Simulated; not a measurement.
The calculation used an electronic-structure code, DFT PBE, scalar-relativistic, plane waves, PAW. All cells share a 420 eV cutoff and Γ-centred k meshes spaced at most about 0.3 Å⁻¹ (about 0.25 or finer for metals, 2π included). No spin polarisation.

These are static total energies at zero pressure.

Two relaxed structures of Be2TeSe2:

A.

```xyz
5
Lattice="3.5405 0.0000 0.0000 -1.7702 3.0661 0.0000 0.0000 0.0000 12.2994" Properties=species:S:1:pos:R:3 pbc="T T T"
Be    1.7702    1.0220    5.4012
Be    0.0000    2.0441    6.8983
Te    0.0000    0.0000    0.0000
Se    0.0000    2.0441    4.5915
Se    1.7702    1.0220    7.7080
```

B.

```xyz
5
Lattice="1.7987 1.0385 14.5942 -1.7987 1.0385 14.5942 0.0000 -2.0770 14.5942" Properties=species:S:1:pos:R:3 pbc="T T T"
Be    0.0000    0.0000    9.9277
Be    0.0000    0.0000   33.8549
Te    0.0000    0.0000    0.0000
Se    0.0000    0.0000   19.2775
Se    0.0000    0.0000   24.5050
```

Task: Which form is favoured at zero pressure, and by what margin per atom?

Result: A is lower, by 131 meV/atom. A has space group P-3m1 (No. 164), 26.7 Å³/atom and no gap on its mesh; B has space group R-3m (No. 166), 32.7 Å³/atom and no gap. Counting Se or Te atoms around Be (for each partner element, those within 1.25 times its shortest distance or 1.15 times the sum of covalent radii, where it is the nearest in units of that sum or under 1.3), A has Be 4 and B has Be 3. In A, Be has 4 Se at 2.20–2.31 Å and 3 Be at 2.53 Å; Te is surrounded by 6 Te at 3.54 Å; around Se lie 4 Be at 2.20–2.31 Å. In B, around Be lie 3 Se at 2.08 Å; around Te lie 6 Te at 3.60 Å; around Se lie 3 Be at 2.08 Å. Both come from invented guesses.

No dispersion correction is applied, so the spacing and binding between layers, chains or molecules are poorly described (P-3m1, R-3m), and this can change margins and order among such cells. These runs have no spin–orbit coupling, which can matter for Te. Cells relaxed within their symmetry can be saddle points.
